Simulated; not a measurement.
## Calculated 91Zr NMR of the central transition for ZrO2 under strain

Cell: a refined structure from the COD, relaxed with PBE at fixed cell and then changed (z compressed by 1 %, ions relaxed).

```cif
data_structure
_symmetry_space_group_name_H-M 'P 1'
_symmetry_Int_Tables_number 1
_cell_length_a 3.5961
_cell_length_b 3.5961
_cell_length_c 5.1252
_cell_angle_alpha 90.000
_cell_angle_beta 90.000
_cell_angle_gamma 90.000
_cell_volume 66.28
loop_
_atom_site_label
_atom_site_type_symbol
_atom_site_fract_x
_atom_site_fract_y
_atom_site_fract_z
_atom_site_occupancy
Zr1 Zr 0.00000 0.00000 0.00000 1
Zr2 Zr 0.50000 0.50000 0.50000 1
O3 O 0.00000 0.50000 0.20443 1
O4 O 0.00000 0.50000 0.70443 1
O5 O 0.50000 0.00000 0.29557 1
O6 O 0.50000 0.00000 0.79557 1
```

Sites (sets of like atoms) are named by element and the number of their first atom in this list.

The numbers come from a DFT calculation (PBE, plane waves and PAW, scalar-relativistic, 420 eV cutoff, Γ-centred 8×8×6 k-points, Fermi–Dirac smearing 0.02 eV).

91Zr has I = 5/2 and Q = -176.0 mb (Pyykkö 2018); at 14.1 T its Larmor frequency is ν₀ = 56.0 MHz. Only the quadrupole interaction is simulated: positions count from each site's isotropic chemical shift, and shift anisotropy, dipolar and J coupling are left out.

(1) Simulate the second-order pattern (static powder, Gaussian broadening 10 kHz) of site Zr (8 O at 2.08–2.35 Å).

Results:

(1) The calculation gives C_Q = -21.0 MHz and η = 0.00, so ν_Q = 3.15 MHz and the centre of gravity lies at -844 ppm (-47.3 kHz).

offset (kHz), height and a bar:
```
   -171.5          2 
   -159.6         83 #########################
   -147.7        100 ##############################
   -135.8         63 ###################
   -123.9         51 ###############
   -111.9         44 #############
   -100.0         40 ############
    -88.1         38 ###########
    -76.2         36 ##########
    -64.3         35 ##########
    -52.4         33 ##########
    -40.5         33 ##########
    -28.6         32 #########
    -16.6         32 #########
     -4.7         31 #########
      7.2         26 ########
     19.1         27 ########
     31.0         29 ########
     42.9         31 #########
     54.8         36 ###########
     66.8         44 #############
     78.7         71 #####################
     90.6         59 #################
    102.5          1
```

An axis of threefold or higher order runs through Zr, so V_zz lies along it and η is zero.

Without spin–orbit coupling (the program notes it for Zr) the gradients can shift by some per cent, and by up to a factor of two, as the program warns. At this changed cell the PBE pressure is 7 GPa.

Cost: the run behind this (6 atoms in its input) took 12 s of wall time on one thread of Intel Xeon 6975P-C (Granite Rapids), with a peak memory of 0.51 GiB. Command: `dft run input.yaml --threads 1 --pin off --max-ram 3072MiB --backend cpu --events-out ev --progress --plain --runs-dir out`. The host was shared with other jobs. The program was a development build.
